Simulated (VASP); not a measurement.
# GeSe (I4/mmm) in VASP: notebook

One crystal, GeSe, is run at these levels: PBE, HSE06; tasks: single point.

All numbers are computed with VASP 6.6.1; they aren't measurements. Logs are shortened: lines on timing, memory, paths and dates and some standing lists are left out, and cuts for length are marked.

## Step 1: The cell of the first run

Symmetry: I4/mmm, No. 139, tetragonal system. The conventional cell has a = 4.020 Å, b = 4.020 Å, c = 5.622 Å, α = 90.00°, β = 90.00°, γ = 90.00°. Ge (site symmetry 4/mmm) is surrounded by 6 Se at 2.81 to 2.84 Å. Se (site symmetry 4/mmm) is surrounded by 6 Ge at 2.81 to 2.84 Å.

The cell was built by a generator and needn't be a form met in nature.

## Step 2: Single point, PBE (biaxial_xy strain +1.1%)

INCAR reads:

```
PREC     = Accurate       # precision mode
ENCUT    = 520            # plane-wave cutoff, eV
EDIFF    = 1E-6           # SCF threshold, eV
ISMEAR   = -1             # smearing method
SIGMA    = 0.02           # smearing width, eV
LREAL    = False          # projectors in reciprocal space
LASPH    = True           # aspherical terms in the spheres
NELM     = 100            # most SCF steps
ALGO     = Normal         # electronic algorithm
ISIF     = 2              # what is computed and relaxed
LWAVE    = False          # write WAVECAR
LCHARG   = False          # write CHGCAR
GGA      = PE             # functional
NBANDS   = 17             # bands
```

KPOINTS reads:

```
regular mesh
0
Gamma
  8 8 8
```

POSCAR reads:

```
GeSe
1.0
    0.0000000000      2.8426536259      2.8108905625
    2.8426536259      0.0000000000      2.8108905625
    2.8426536259      2.8426536259      0.0000000000
Ge Se
1 1
Direct
    0.0000000000      0.0000000000      0.0000000000
    0.5000000000      0.5000000000      0.5000000000
```

Potentials or basis: VASP PAW PBE potentials, release 64 (Ge_d, Se).

Launch:

```bash
> cat potpaw_PBE.64/Ge_d/POTCAR potpaw_PBE.64/Se/POTCAR > POTCAR
> mpirun -np 1 vasp_std > vasp.out
```

OUTCAR:

```text
PREC = Accurate
   ENCUT = 520
   EDIFF = 1E-6
   ISMEAR = -1
   LREAL = False
   LASPH = True
   NELM = 100
   ISIF = 2
   GGA = PE

 ion  position               nearest neighbor table
   1  0.000  0.000  0.000-   2 2.81   2 2.81   2 2.84   2 2.84   2 2.84   2 2.84
   2  0.500  0.500  0.500-   1 2.81   1 2.81   1 2.84   1 2.84   1 2.84   1 2.84

  LATTYP: Found a body centered tetragonal cell.
 ALAT       =     4.0201193109
 C/A-ratio  =     1.3984115123

  Lattice vectors:

 A1 = (   0.0000000000,  -2.8426536259,  -2.8108905625)
 A2 = (   0.0000000000,   2.8426536259,  -2.8108905625)
 A3 = (   2.8426536259,   0.0000000000,   2.8108905625)

Analysis of symmetry for initial positions (statically):
=====================================================================
 Subroutine PRICEL returns:
 Original cell was already a primitive cell.

 Routine SETGRP: Setting up the symmetry group for a
 body centered tetragonal supercell.

 Subroutine GETGRP returns: Found 16 space group operations
 (whereof 16 operations were pure point group operations)
 out of a pool of 16 trial point group operations.

The static configuration has the point symmetry D_4h.

Analysis of symmetry for dynamics (positions and initial velocities):
=====================================================================
 Subroutine PRICEL returns:
 Original cell was already a primitive cell.

 Routine SETGRP: Setting up the symmetry group for a
 body centered tetragonal supercell.

 Subroutine GETGRP returns: Found 16 space group operations
 (whereof 16 operations were pure point group operations)
 out of a pool of 16 trial point group operations.

The dynamic configuration has the point symmetry D_4h.

 Subroutine INISYM returns: Found 16 space group operations
 (whereof 16 operations are pure point group operations),
 and found     1 'primitive' translations

----------------------------------------------------------------------------------------

                                     Primitive cell

  volume of cell :      45.4278

  direct lattice vectors                    reciprocal lattice vectors
     0.000000000  2.842653626  2.810890563    -0.175891989  0.175891989  0.177879568
     2.842653626  0.000000000  2.810890563     0.175891989 -0.175891989  0.177879568
     2.842653626  2.842653626  0.000000000     0.175891989  0.175891989 -0.177879568

  length of vectors
[... 81 lines left out ...]
   NELM   =    100;   NELMIN=  2; NELMDL= -5     # of ELM steps
   EDIFF  = 0.1E-05   stopping-criterion for ELM
   LREAL  =      F    real-space projection
   EDIFFG = 0.1E-04   stopping-criterion for IOM
   NSW    =      0    number of steps for IOM
   IBRION =     -1    ionic relax: 0-MD 1-quasi-New 2-CG
   NFREE  =      0    steps in history (QN), initial steepest desc. (CG)
   ISIF   =      2    stress and relaxation
   ISYM   =      2    0-nonsym 1-usesym 2-fastsym
   POTIM  = 0.5000    time-step for ionic-motion
   TEBEG  =    0.0;   TEEND  =   0.0 temperature during run
   PSTRESS=    0.0 pullay stress
   NELECT =      20.0000    total number of electrons
   NUPDOWN=      -1.0000    fix difference up-down
   EMIN   =  10.00;   EMAX   =-10.00  energy-range for DOS
   EFERMI =   0.00;   METHOD = LEGACY
   ISMEAR =    -1;   SIGMA  =   0.02  broadening in eV -4-tet -1-fermi 0-gaus
   EFERMI_NEDOS =   21; number of points for ismear=-14 and -15
   IALGO  =     38    algorithm
   IMIX   =      4    mixing-type and parameters
     AMIX     =   0.40;   BMIX     =  1.00
     AMIX_MAG =   1.60;   BMIX_MAG =  1.00
  volume/ion in A,a.u.               =      22.71       153.28
  Fermi-wavevector in a.u.,A,eV,Ry     =   1.245406  2.353476 21.103121  1.551036
  Thomas-Fermi vector in A             =   2.379629
   LORBIT       =      0    0 simple, 1 ext, 2 COOP (PROOUT), +10 PAW based schemes
   GGA     = PE    functional components
   LHFCALC =     F    Hartree Fock is set to
   AEXX    =    0.0000 exact exchange contribution
   IVDW    =     0    specifies the selected vdW correction
   LEPSILON=     F    determine dielectric tensor
   LRPA    =     F    only Hartree local field effects (RPA)
 non-spin polarized calculation
  energy-cutoff  :      520.00
  volume of cell :       45.43
 maximum number of plane-waves:      1246
 NGX is ok and might be reduce to    30
   NGX = 15   NGY = 15   NGZ = 15

 number of electron      20.0000011 magnetization

 Free energy of the ion-electron system (eV)
  ---------------------------------------------------
  ext. energy  EPLUGINS =         0.00000000
  ---------------------------------------------------
  free energy    TOTEN  =        -8.44549396 eV

  energy without entropy =       -8.44520294  energy(sigma->0) =       -8.44534845

 E-fermi :   5.0402     XC(G=0): -10.0303

 val. band max:        5.0093578322   @ k =   0.5000   0.0000   0.0000
 cond. band min:       5.0710403474   @ k =   0.5000   0.0000   0.0000
 fundamental gap:      0.0616825152
 Fermi energy:         5.0401990897

 k-point     1 :       0.0000    0.0000    0.0000
  band No.  band energies     occupation
      1     -20.1838      2.00000
      2     -20.1817      2.00000
      3     -20.1795      2.00000
      4     -20.1784      2.00000
      5     -20.1784      2.00000
      6      -9.7420      2.00000
[... 457 lines left out ...]
      4     -20.1770      2.00000
      5     -20.1749      2.00000
      6      -8.7221      2.00000
[... 9 lines left out ...]
     16      14.9568      0.00000
     17      16.9578      0.00000

 [... further k-points ...]

------------------------ aborting loop because EDIFF is reached ----------------------------------------

  FORCE on cell =-STRESS in cart. coord.  units (eV):
  Direction    XX          YY          ZZ          XY          YZ          ZX
  --------------------------------------------------------------------------------------
  -------------------------------------------------------------------------------------
  Total       -0.1728577     -0.1728577      0.2954167      0.0000000      0.0000000      0.0000000
  in kB       -6.0964583     -6.0964583     10.4189467      0.0000000      0.0000000      0.0000000
  external PRESSURE =      -0.5913233 kB  Pullay stress =       0.0000000 kB

 VOLUME and BASIS-vectors are now :
 -----------------------------------------------------------------------------
  energy-cutoff  :      520.00
  volume of cell :       45.43
      direct lattice vectors                 reciprocal lattice vectors
     0.000000000  2.842653626  2.810890563    -0.175891989  0.175891989  0.177879568
     2.842653626  0.000000000  2.810890563     0.175891989 -0.175891989  0.177879568
     2.842653626  2.842653626  0.000000000     0.175891989  0.175891989 -0.177879568

 POSITION                                       TOTAL-FORCE (eV/Angst)
 -----------------------------------------------------------------------------------
      0.00000      0.00000      0.00000        -0.000000      0.000000      0.000000
      2.84265      2.84265      2.81089         0.000000     -0.000000      0.000000
 -----------------------------------------------------------------------------------
    total drift:                               -0.000000      0.000000      0.000000

  FREE ENERGIE OF THE ION-ELECTRON SYSTEM (eV)
  ---------------------------------------------------
  free  energy   TOTEN  =        -8.4454939607 eV

  energy  without entropy=       -8.4452029375  energy(sigma->0) =       -8.44534845
```

Wall time 20 s (1 thread of Intel Xeon 6975P-C (Granite Rapids), shared host); peak memory 0.2 GiB.

Results:

```yaml
Free_energy: -8.4455 eV
Pressure: -0.1 GPa
Band_gap_on_the_k_mesh: 0.06 eV, direct
```

Levels at points of the mesh, in eV from the valence-band top:
| k point | band 6 | band 7 | band 8 | band 9 | band 10 | band 11 | band 12 | band 13 | band 14 | band 15 |
| --- | --- | --- | --- | --- | --- | --- | --- | --- | --- | --- |
| (0.00, 0.00, 0.00) | -14.75 | -5.63 | -2.38 | -2.24 | -2.24 | 3.86 | 3.86 | 4.17 | 5.97 | 5.97 |
| (0.50, 0.00, 0.00) | -13.34 | -9.42 | -2.05 | -2.03 | 0.00 | 0.06 | 0.60 | 0.66 | 9.29 | 10.68 |
| (0.50, 0.50, 0.00) | -13.01 | -7.41 | -6.25 | -4.10 | -4.10 | 2.87 | 5.41 | 5.41 | 6.85 | 10.78 |
| (0.50, 0.00, 0.50) | -13.07 | -7.34 | -6.23 | -4.15 | -4.00 | 2.90 | 5.31 | 5.63 | 6.64 | 10.76 |

A k mesh can miss the band edges.

## Step 3: Single point, HSE06 (hydrostatic strain +3.1%)

POSCAR reads:

```
GeSe
1.0
    0.0000000000      2.8991525262      2.8991525262
    2.8991525262      0.0000000000      2.8991525262
    2.8991525262      2.8991525262      0.0000000000
Ge Se
1 1
Direct
    0.0000000000      0.0000000000      0.0000000000
    0.5000000000      0.5000000000      0.5000000000
```

INCAR.step1 reads:

```
PREC = Accurate ; ENCUT = 520
EDIFF = 1E-5 ; ISMEAR = 0
SIGMA = 0.01 ; LREAL = F
LASPH = T ; NELM = 100
ALGO = Normal ; ISIF = 2
LWAVE = T ; LCHARG = F
GGA = PE ; NBANDS = 17
```

INCAR.step2 reads:

```
PREC = Accurate ; ENCUT = 520
EDIFF = 1E-6 ; ISMEAR = 0
SIGMA = 0.01 ; LREAL = F
LASPH = T ; NELM = 100
ALGO = Normal ; ISIF = 2
LWAVE = F ; LCHARG = F
GGA = PE ; LHFCALC = T
HFSCREEN = 0.2079 ; PRECFOCK = Normal
ISTART = 1 ; NBANDS = 17
```

KPOINTS reads:

```
Automatic mesh
0
Gamma
  6 6 6
```

Potentials or basis: VASP PAW PBE potentials, release 64 (Ge_d, Se).

Launch:

```bash
> cat potpaw_PBE.64/Ge_d/POTCAR potpaw_PBE.64/Se/POTCAR > POTCAR
> cp INCAR.step1 INCAR
> mpirun -np 1 vasp_std > vasp.out
> cp INCAR.step2 INCAR
> mpirun -np 1 vasp_std > vasp.out
```

Run time: 25 min. Hardware: 1 thread of Intel Xeon 6975P-C (Granite Rapids), shared host; peak memory 0.3 GiB.

The run converged. Its results:

```
Free energy            : -10.0066 eV
Pressure               : -4.9 GPa
Band gap on the k mesh : 0.51 eV, direct
```

Levels at points of the mesh, in eV from the valence-band top:
```tsv
k point	band 7	band 8	band 9	band 10	band 11	band 12	band 13	band 14
(0.00, 0.00, 0.00)	-6.23	-2.32	-2.32	-2.32	4.58	4.58	4.58	6.82
(0.50, 0.00, 0.00)	-9.96	-2.06	-2.06	0.00	0.51	1.19	1.19	9.96
(0.50, 0.50, 0.00)	-7.93	-6.33	-4.13	-4.13	3.69	6.01	6.01	7.23
```

Caveat: the PAW data sets were made with another functional, which shifts forces and pressure a little. A k mesh can miss the band edges.
